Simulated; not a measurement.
## ZrO2 under strain: 91Zr NMR of the central transition

Cell: a diffraction structure from the COD, relaxed with PBE at fixed cell and then changed (z stretched by 3 %, ions relaxed).

```xyz
6
Lattice="3.5961 0.0000 0.0000 0.0000 3.5961 0.0000 0.0000 0.0000 5.3323" Properties=species:S:1:pos:R:3 pbc="T T T"
Zr    0.0000    0.0000    0.0000
Zr    1.7980    1.7980    2.6662
O     0.0000    1.7980    1.0231
O     0.0000    1.7980    3.6893
O     1.7980    0.0000    1.6431
O     1.7980    0.0000    4.3092
```

Atoms are numbered from 1 in the order listed; like atoms form one site, named after its first atom.

The numbers come from a DFT calculation (PBE, plane waves and PAW, scalar-relativistic, 420 eV cutoff, Γ-centred 8×8×6 k-points, Fermi–Dirac smearing 0.02 eV).

91Zr has I = 5/2 and Q = -176.0 mb (Pyykkö 2018); at 21.1 T its Larmor frequency is ν₀ = 83.9 MHz. Only the quadrupole interaction is simulated: positions count from each site's isotropic chemical shift, and shift anisotropy, dipolar and J coupling are left out.

Simulated pattern of one Zr site (static powder, Gaussian broadening 20 kHz):

offset (kHz), height and a bar:
```
   -188.7         13 #
   -175.6         77 ######################
   -162.5        100 ##############################
   -149.4         70 ####################
   -136.3         55 ###############
   -123.2         47 #############
   -110.1         43 ###########
    -97.0         40 ##########
    -83.9         38 #########
    -70.8         37 #########
    -57.6         35 #########
    -44.5         35 ########
    -31.4         34 ########
    -18.3         34 ########
     -5.2         32 ########
      7.9         29 ######
     21.0         28 ######
     34.1         30 #######
     47.2         33 ########
     60.4         39 ##########
     73.5         49 #############
     86.6         71 ####################
     99.7         54 ###############
    112.8          9
```

Task: Which |C_Q| and η does the pattern imply?

Result: The pattern spans 271 kHz before broadening and its centre of gravity is at -52.1 kHz, which fixes P_Q; the places of the horns and steps fix η. That gives P_Q = 27.0 MHz, |C_Q| = 27.0 MHz and η = 0.00. The sign of C_Q can't be read from the pattern.

An axis of threefold or higher order runs through Zr, so V_zz lies along it and η is zero.

Without spin–orbit coupling (the program notes it for Zr) the gradients can shift by some per cent, and by up to a factor of two, as the program warns.

Timing: the run behind this (6 atoms in its input) took 12 s of wall time on one thread of Intel Xeon 6975P-C (Granite Rapids), with a peak memory of 0.5 GiB. Command: `dft run input.yaml --threads 1 --pin off --max-ram 3072MiB --backend cpu --events-out ev --progress --plain --runs-dir out`. The host was shared, so the time is rough. The program was a development build.
